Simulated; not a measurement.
Input

```yaml
crystal:
  lattice:
    - [0.0, 1.7254635115, 1.7254635115]
    - [1.7254635115, 0.0, 1.7254635115]
    - [1.7254635115, 1.7254635115, 0.0]
  atoms:
    - { symbol: Ni, position: [0.0, 0.0, 0.0] }
hamiltonian:
  xc: rpbe
  pseudopotentials:
    kind: paw
    paw:
      Ni: "pseudopotentials/Ni.paw"
basis:
  ecutwfc: 420
  fft_grid_basis: typed
kpoints:
  mp_grid: { grid: [25, 25, 25], shift: [0, 0, 0] }
magnetization:
  spin_polarized: false
scf:
  occupations: { method: fermi_dirac, width: 0.1 }
output:
  stress: true
```

and its output:

```
Engine: dft, aarch64-unknown-linux-gnu
Pseudopotentials: kind: paw
Pseudopotential: Ni, paw, valence charge 18, recommended cutoff 420 eV (normal) 
Functional definition: RPBE
  parameter kappa = 0.804
  parameter beta = 0.06672455060314922
  exchange = rpbe_x(kappa = kappa, mu = beta*pi^2/3)
  correlation = pbe_c(beta = beta)
Crystal: 1 atoms, lattice volume = 10.274 Å³
Basis set: ecut = 420 eV, 181 PW (Γ)
Bands: 13, of which v1, the nominal top of the filled ones, is band 9 counted from 1 (8 counted from 0)
Symmetry: 48 space group operations
Space group: Fm-3m (ITA 225), of the structure as read, at distance tolerance 2.2e-5 Å
k-points: 455 of 15625
Non-local potential: Ni, projectors of the file, l = 0: 3, l = 1: 2, l = 2: 3, l = 3: 1
PAW form: soft (Blöchl's): semilocal exchange-correlation on the pseudo side does not see the compensation charge
PAW frozen core: Ni, regenerated for the run's functional, and the local potential with it (the file was generated under x = pbe(κ = 0.804, μ = 0.2195149727645171), c = pbe(β = 0.06672455060314922))
PAW one-centre angular grid: Ni, 590 points (default); XC on 64 Gauss nodes
Initial density: superposition of atomic densities (neutral atoms: chi_scale 0, normalization atom), corrected by the library's trained network
Initial wavefunctions: pseudopotential atomic-orbital guess
Functional: x = rpbe, c = pbe(β = 0.06672455060314922)
SCF iter   1: F=—  HF=-5844.677309 eV  |F-HF|=—  |Δ(HF+E_count)|=         —  Δρ=9.51e-3  dr2=4.23e-3  ethr=1.77e-3  ⟨swp⟩=5.2  Hψ=31603  notcnv=0
SCF iter   2: F=—  HF=-5844.676589 eV  |F-HF|=—  |Δ(HF+E_count)|=   7.20e-4  Δρ=1.02e-3  dr2=2.68e-5  ethr=2.35e-5  ⟨swp⟩=1.8  Hψ=12542  notcnv=0
SCF iter   3: F=—  HF=-5844.676624 eV  |F-HF|=—  |Δ(HF+E_count)|=   3.45e-5  Δρ=5.52e-4  dr2=6.42e-6  ethr=1.49e-7  ⟨swp⟩=2.4  Hψ=9210  notcnv=0
iter 4 did not close the SCF: its close was put off for the readings that it lacked (scf_convergence_deferred on its scf_iter line)
SCF iter   4: F=-5844.676638 eV  HF=-5844.676638 eV  |F-HF|=1.48e-8  |Δ(HF+E_count)|=   1.45e-5  Δρ=4.78e-5  dr2=8.02e-8  ethr=3.57e-8  ⟨swp⟩=2.3  Hψ=8364  notcnv=0
iter 5 did not close the SCF: its close was put off for the readings that it lacked (scf_convergence_deferred on its scf_iter line)
SCF iter   5: F=-5844.676638 eV  HF=-5844.676638 eV  |F-HF|=1.24e-10  |Δ(HF+E_count)|=   4.40e-8  Δρ=2.13e-6  dr2=1.18e-10  ethr=4.45e-10  ⟨swp⟩=2.5  Hψ=8885  notcnv=0
SCF iter   6: F=-5844.676638 eV  HF=-5844.676638 eV  |F-HF|=4.55e-12  |Δ(HF+E_count)|=  1.87e-10  Δρ=2.35e-7  dr2=1.22e-12  ethr=1.00e-12  ⟨swp⟩=1.5  Hψ=18289  notcnv=0
SCF 1 converged in 6 iterations: F = -5844.676638 eV  dr2 = 1.22e-12
SCF converged after 6 iterations
Free energy (F): -5844.676638 eV
Harris-Foulkes:  -5844.676638 eV  (|F-HF|=4.55e-12)
Internal energy: -5844.592862 eV  (E = F + TS)
E sigma→0 (E₀):  -5844.634750 eV
Entropy (-TS):   -0.083776 eV (-83.776 meV/atom)
Fermi energy:    19.508519 eV
--- Per-component energies (eV) ---
  E_band       = -260.082297
  E_kinetic    = 283.256737
  E_local      = -3343.211170  (includes V_loc(G=0)·N_el)
  E_nonlocal   = 635.107612
  E_hartree    = 1399.480479
  E_xc         = -85.375081
  E_vxc        = -110.022727  (∫ρ·V_xc dr)
  E_paw        = -1634.552556  (= ΣΔE_a)
  E_vpaw       = -524.174210  (= ΣTr[D̂ρ^β])
  E_aug_tail   = 0.000491  (compensation charges beyond the density's cutoff)
  E_ewald      = -3099.255028
  E_core_change = -0.044345  (= ΣΔE_core)
  E_smearing   = -0.083776  (= −TS)
  E_closure    = 0.000000  (closes the sum)
  Σ components = -5844.676638   (vs F -5844.676638, Δ=0.00e0)
--- Stress (GPa, compression-positive) ---
       18.627876       0.000000      -0.000000
        0.000000      18.627876      -0.000000
        0.000000      -0.000000      18.627876
  P = ⅓ Tr σ = 18.6279 GPa (186.279 kbar)
```

Time and hardware: a run of the RPBE equation of state behind this took 1 s of wall time on 4 threads (processor not recorded). The program was a development build.
